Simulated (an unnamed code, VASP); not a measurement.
**B10N9 in VASP and in the unnamed code**

```xyz
19
Lattice="7.5300 0.0000 0.0000 -3.7650 6.5212 0.0000 0.0000 0.0000 11.0000" Properties=species:S:1:pos:R:3 pbc="T T T"
B    -0.0428    0.0314    0.9311
B    -1.2969    2.2033    0.9317
B    -2.5528    4.3777    0.8846
B     2.4509    0.0254    0.9579
B     1.1535    2.1700    1.3162
B    -0.0551    4.3660    0.9590
B     4.9772    0.0303    0.9659
B     3.7578    2.1899    0.9801
B     2.4728    4.4158    0.9791
B     2.0989    2.7136    2.7271
N     1.2035    0.7338    0.9999
N    -0.0654    2.9315    1.0008
N    -1.3017    5.0999    0.8917
N     3.7178    0.7542    0.9843
N     2.4945    2.9442    1.1644
N     1.2095    5.0988    0.9843
N     6.2253    0.7509    0.9524
N     4.9765    2.9274    0.8800
N     3.7209    5.1024    0.8796
```

Alike in both runs: functional PBE; k mesh 2 × 2 × 1; occupations gaussian, width 0.05 eV; collinear spin.

The unnamed code relaxed the structure, and its values are those at the end. VASP's run is a single point on that final structure, the one shown.

|  | VASP | unnamed code |
| --- | --- | --- |
| version | VASP 6.6.1 | unnamed code |
| potentials or method | VASP PAW PBE potentials, release 64 (B, N) | scalar-relativistic, plane waves, PAW |
| plane-wave cutoff (eV) | 520 | 420 |
| valence electrons in the cell | 75 | 75 |

```tsv
	VASP	unnamed code	unnamed code less VASP
gap on the k mesh at the Fermi level (eV)	1.15	1.14	-0.006
rms of the force components (eV/Å)	0.004	0.004	0.0000
net moment per atom (μB)	0.05	0.05	0.000
size of the moment on the site where the two differ most (μB)	0.30	0.19	-0.117
```

Site moments also hang on the region over which each program counts them. The unnamed code warned: «xc_potential_rough_in_thin_density».

Caveats: the k mesh is coarse (spacing up to 0.48 Å⁻¹), so the values aren't converged.

Run times:

- unnamed code: 6.6 min of wall time on 2 threads (processor not recorded), started by `dft run input.yaml --threads 2 --pin off --max-ram 5120MiB --backend cpu --events-out ev --progress --plain --runs-dir out`.

Each run was timed once on a host shared with other jobs, which can slow it. The unnamed code's time covers its whole relaxation, of 15 steps. The unnamed code was a development build. These times show the scale of the cost.
